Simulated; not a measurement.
All numbers below come from DFT PBE, scalar-relativistic, plane waves, PAW. All cells share a 420 eV cutoff and Γ-centred k meshes spaced at most about 0.3 Å⁻¹ (about 0.25 or finer for metals, 2π included). No spin polarisation.

Each guess is relaxed in cell and atoms at zero pressure, on a coarse mesh first where it starts far from rest and then on a converged one. The steps can't lower the symmetry of the start, but it can rise. Energies are static (0 K, no zero-point motion).

Two unrelaxed guesses for Ta₃Al₂N₅:

A.

```
CELL_PARAMETERS angstrom
3.15102 0.00000 0.00000
-1.57551 2.72887 0.00000
0.00000 0.00000 15.46019
ATOMIC_POSITIONS crystal
Ta 0.33333 0.66667 0.90000
Ta 0.33333 0.66667 0.10000
Ta 0.33333 0.66667 0.50000
Al 0.33333 0.66667 0.70000
Al 0.33333 0.66667 0.30000
N 0.00000 0.00000 0.60000
N 0.00000 0.00000 0.80000
N 0.00000 0.00000 0.00000
N 0.00000 0.00000 0.20000
N 0.00000 0.00000 0.40000
```

B.

```
CELL_PARAMETERS angstrom
3.15102 0.00000 0.00000
-1.57551 2.72887 0.00000
0.00000 0.00000 15.46018
ATOMIC_POSITIONS crystal
Ta 0.33333 0.66667 0.80000
Ta 0.33333 0.66667 0.00000
Ta 0.33333 0.66667 0.20000
Al 0.33333 0.66667 0.40000
Al 0.33333 0.66667 0.60000
N 0.00000 0.00000 0.70000
N 0.00000 0.00000 0.90000
N 0.00000 0.00000 0.10000
N 0.00000 0.00000 0.30000
N 0.00000 0.00000 0.50000
```

Task: Where do they end, and which end is lower?

Result: B ends lower, by 16 meV/atom. A: P-6m2 at 13.3 Å³/atom → P-6m2 at 10.2 Å³/atom; B: P-6m2 at 13.3 Å³/atom → P-6m2 at 10.2 Å³/atom. Counting N atoms around Al and Ta (those within 1.25 times the shortest such distance or 1.15 times the sum of covalent radii), the end of A and the end of B both have Ta 6, Al 6. End of A. Conventional cell: a = 2.922 Å, c = 13.837 Å. Ta on a site of symmetry 3m is surrounded by 6 N at 2.22–2.23 Å, 1 Al at 2.74 Å and 7 Ta at 2.90–2.92 Å; Al is surrounded by 6 N at 2.12 Å and 2 Ta at 2.73–2.74 Å; around N on a site of symmetry 3m lie 3 Al at 2.12 Å and 3 Ta at 2.23 Å; 3 more sites not described. End of B. Conventional cell: a = 2.921 Å, c = 13.869 Å. Around Ta on a site of symmetry 3m lie 6 N at 2.22–2.23 Å, 1 Al at 2.73 Å and 7 Ta at 2.91–2.92 Å; Al is surrounded by 6 N at 2.12–2.13 Å, 1 Al at 2.59 Å and 1 Ta at 2.73 Å; N on a site of symmetry 3m is surrounded by 3 Al at 2.12 Å and 3 Ta at 2.22 Å; 3 more sites not described.

Ends held by symmetry can be saddle points. For metals, differences of a few meV/atom aren't resolved. Spin–orbit coupling, which can matter for Ta, is left out.
